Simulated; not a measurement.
Theory: DFT PBE, scalar-relativistic, plane waves, PAW. Cutoff 420 eV, Γ-centred meshes of about 0.25 Å⁻¹ or finer for metals and 0.3 Å⁻¹ for insulators (2π included), Gaussian smearing. Collinear spin where magnetic atoms keep a moment.

These are static total energies at zero pressure.

Two forms of NaLaMnMoO6 were relaxed alike.

A. (ferromagnetic moments up to 3.8 μB)

```
CELL_PARAMETERS angstrom
5.43213 0.00000 0.00000
2.43338 4.93995 0.00000
0.10349 2.66612 5.05559
ATOMIC_POSITIONS crystal
Na 0.69740 0.05972 0.73638
La 0.41072 0.51411 0.00994
Mn 0.92147 0.57866 0.41655
Mo 0.21633 0.97871 0.33337
O 0.56869 0.61375 0.56391
O 0.40995 0.05114 0.05764
O 0.31236 0.21070 0.45135
O 0.04288 0.86047 0.12140
O 0.05836 0.76646 0.60633
O 0.86183 0.36628 0.20313
```

B. (opposed, unequal moments up to 1.7 μB)

```
CELL_PARAMETERS angstrom
0.00000 3.86259 3.86259
3.86259 0.00000 3.86259
3.86259 3.86259 0.00000
ATOMIC_POSITIONS crystal
Na 0.75000 0.75000 0.75000
La 0.25000 0.25000 0.25000
Mn 0.50000 0.50000 0.50000
Mo 0.00000 0.00000 0.00000
O 0.74662 0.25338 0.25338
O 0.74662 0.25338 0.74662
O 0.25338 0.25338 0.74662
O 0.74662 0.74662 0.25338
O 0.25338 0.74662 0.25338
O 0.25338 0.74662 0.74662
```

Question: Which would you expect to be lower, and how large is the difference?

Answer: B is lower, by 63 meV/atom. A has space group P1 (No. 1), 13.6 Å³/atom and a gap of 0.16 eV on its mesh; B has space group F-43m (No. 216), 11.5 Å³/atom and no gap. Counting O atoms around La, Mn, Mo and Na (those within 1.25 times the shortest such distance or 1.15 times the sum of covalent radii; a plus sign parts nearer from farther groups), A has Na 5, La 6+1, Mn 5, Mo 6 and B has Na 12, La 12, Mn 6, Mo 6. Their magnetic states differ too, which can make part of the margin. The denser one is the lower, and pressure would at first widen the difference. Both come from trial cells of a structure search, whose lowest cell (Cm, 11.6 Å³/atom) lies 14 meV/atom below the lower of the two.

Kohn–Sham gaps at this level usually fall short of measured ones. No Hubbard U is applied to the 3d shell of Mn. Another magnetic order may lie lower. Small gaps are read on the mesh alone, and bands can cross between its points. In such compounds a missing gap is often an artefact of a semilocal functional without U, since the open shell pins the Fermi level. B has imaginary phonons (to 134i cm⁻¹), so it is a saddle point at this level. Other cells relaxed within their symmetry can be saddle points. Some types were kept out of the candidates beforehand, so the set may lack a known form.

Wall time of the runs, where recorded: PBE phonon run, 2.5 min on 7 threads; PBE cell relaxation (3 runs, 10 atoms), 2 to 26 min each on 1 to 8 threads. They ran on AMD EPYC 9R45 (Zen 5). Launch command of the longest: `dft run input.yaml --threads 1 --pin off --max-ram 2560MiB --backend cpu --events-out ev --progress --plain --runs-dir out`. This isn't a like-for-like benchmark. The hosts were shared, and the program was a development build.
